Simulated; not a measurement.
```xyz
4
Lattice="1.3510 0.7800 4.5677 -1.3510 0.7800 4.5677 0.0000 -1.5600 4.5677" Properties=species:S:1:pos:R:3 pbc="T T T"
Al    0.0000    0.0000    0.0000
Li    0.0000    0.0000    6.8515
O     0.0000    0.0000    3.4258
O     0.0000    0.0000   10.2773
```

| Quantity | Value |
| --- | --- |
| datasets | all-electron datasets in plane waves (scalar-relativistic, Gaussian nuclei) |
| k mesh | 4×4×4 |
| empty bands | 186 |
| response cutoff | 200 eV |
| frequencies | contour deformation |
| q → 0 term | analytic weight of Carrier, Rohra and Görling |
| band sums | cut at the band count |

A G0W0 run gave a mean-field gap (direct at Γ) of 6.71 eV and a quasiparticle gap of 9.63 eV.

**Question.** Which functional supplied the orbitals?
A. r²SCAN
B. PBE

**Answer.** B. For comparison, on the same cell, mesh, edges, bands and response cutoff: r²SCAN 7.66 → 10.09 eV. Wave cutoffs: PBE 3300 eV, r²SCAN 4620 eV.

The cell is a model at fixed atoms and needn't be the relaxed known crystal. The mesh is coarse, so these are values at the stated settings, not converged ones. Band sums or response are cut, so the gap isn't at its basis limit. The gap is read on the mesh, and the crystal's band edges can lie off it. With r²SCAN or HSE06 the Kohn-Sham levels are generalised ones.
